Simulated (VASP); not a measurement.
## SrZn2Sb2: single point with PBE

The system is SrZn2Sb2.

```
Zn Sr Sb
1.0
     6.94257    3.84361    0.04652
    -2.36334    3.92874   -0.09558
     2.41144    3.76727    7.50802
Zn Sr Sb
4 2 4
Cartesian
  2.4956 6.0610 4.6599
  6.9571 6.5619 4.9252
  -0.2164 5.4214 2.7094
  4.7301 5.5153 2.7443
  2.4035 4.0911 7.5624
  4.7969 7.6362 7.7801
  -0.1653 2.8522 1.9619
  2.3634 6.4788 2.0401
  4.8553 5.2258 5.5307
  6.8910 9.1711 5.5021
```

The cell was built by a generator and needn't be a form met in nature.

- Program: VASP 6.6.1
- Task: single point
- Functional: PBE
- Potentials or basis: VASP PAW PBE potentials, release 64 (Zn, Sr_sv, Sb)
- Cutoff: 520 eV
- k mesh: 2 × 3 × 2
- Occupations: fermi-dirac, width 0.1 eV
- Spin: no spin polarisation

```
Pressure               : 2.3 GPa
Largest force          : 1.401 eV/Å
Band gap on the k mesh : none (metal or under the smearing width)
```

Forces in eV/Å, atoms in the order of the input:
```
Zn  -0.271  0.617  0.321
Zn   0.318  0.240 -0.235
Zn   0.173  0.152  0.158
Zn  -0.685 -1.128  0.471
Sr  -0.088 -0.365 -0.395
Sr   0.020  0.127 -0.667
Sb   1.027  0.498  0.034
Sb  -0.469  0.918 -0.082
Sb  -0.408 -1.138  0.274
Sb   0.384  0.079  0.120
```

Stress tensor (GPa, compression positive):
```
 1.52  0.82 -0.72
 0.82  3.44  0.46
-0.72  0.46  2.03
```

Levels at points of the mesh, in eV from the Fermi level:
| k point | band 40 | band 41 | band 42 | band 43 | band 44 | band 45 | band 46 | band 47 | band 48 | band 49 |
| --- | --- | --- | --- | --- | --- | --- | --- | --- | --- | --- |
| (0.00, 0.00, 0.00) | -1.08 | -0.97 | -0.45 | -0.13 | 0.06 | 0.29 | 0.76 | 0.98 | 1.06 | 1.62 |
| (0.50, 0.00, 0.00) | -1.56 | -0.99 | -0.82 | -0.64 | -0.12 | 0.83 | 1.14 | 1.32 | 1.46 | 1.61 |
| (0.00, 0.00, 0.50) | -1.46 | -1.28 | -0.89 | -0.77 | -0.33 | -0.24 | 0.35 | 1.11 | 1.91 | 2.35 |
| (0.50, 0.00, 0.50) | -1.39 | -1.28 | -1.09 | -0.98 | -0.58 | 0.60 | 0.97 | 1.78 | 1.99 | 2.15 |

Run time: 5.3 min on 1 thread of Intel(R) Xeon(R) Platinum 8259CL CPU @ 2.50GHz (Skylake/Cascade Lake), on a shared host, peak memory 0.43 GiB.

Caveat: the k mesh is coarse (spacing up to 0.47 Å⁻¹), so the values aren't converged; forces of over 1 eV/Å show positions far from the minimum, so gaps and moduli don't describe the material at rest. Spin-orbit coupling is left out, which matters for the levels of Sb.
